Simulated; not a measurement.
**Is this Li3AlH6 structure stable?**

It was reached by relaxing an invented guess, and it needn't be the stable form of this composition.

The calculation used DFT PBE, scalar-relativistic, plane waves, PAW. Settings of the last relaxation (10-atom cell): 420 eV, 6×6×6 k points, Gaussian smearing of 0.02 eV, no spin polarisation.

```
Li Al H
1.0
     2.38920    1.37940    4.29314
    -2.38920    1.37940    4.29314
     0.00000   -2.75881    4.29314
Li Al H
3 1 6
Cartesian
  0.0000 0.0000 3.8140
  0.0000 0.0000 10.1496
  0.0000 0.0000 6.5448
  0.0000 0.0000 12.7856
  1.0196 -1.3430 7.3732
  0.6532 1.5545 7.3732
  -0.9158 1.2203 5.1177
  -1.6729 -0.2115 7.3732
  1.5147 0.1830 5.1177
  -0.5989 -1.4032 5.1177
```

Formation energies are uncorrected and refer to the elements' standard structures at the same level (H₂ as a molecule).

**Question.** These tests were run: energy against the elements; phonons on a 2×2×2 q mesh. What do they show?

**Answer.**

| test | result |
| --- | --- |
| energy against the elements | −0.273 eV/atom |
| phonons on a 2×2×2 q mesh | no imaginary mode on the mesh |

It fails none of these tests. Other phases of the system weren't compared here, so this isn't yet thermodynamic stability.

With hydrogen, zero-point motion can shift formation energies by some tens of meV/atom. The run for the phonons used a 6×6×6 k mesh.

Wall time of the runs, where recorded: PBE single point (10 atoms), 1.6 s; PBE cell relaxation (10 atoms), 5.4 s; PBE phonon run, 5.3 min. They ran on 4 threads of Arm Neoverse V1. Launch command: `dft run input.yaml --threads 4 --pin off --max-ram 8192MiB --backend cpu --events-out ev --progress --plain --runs-dir out`. This isn't a like-for-like benchmark. The hosts were shared with other jobs. The program was a development build.
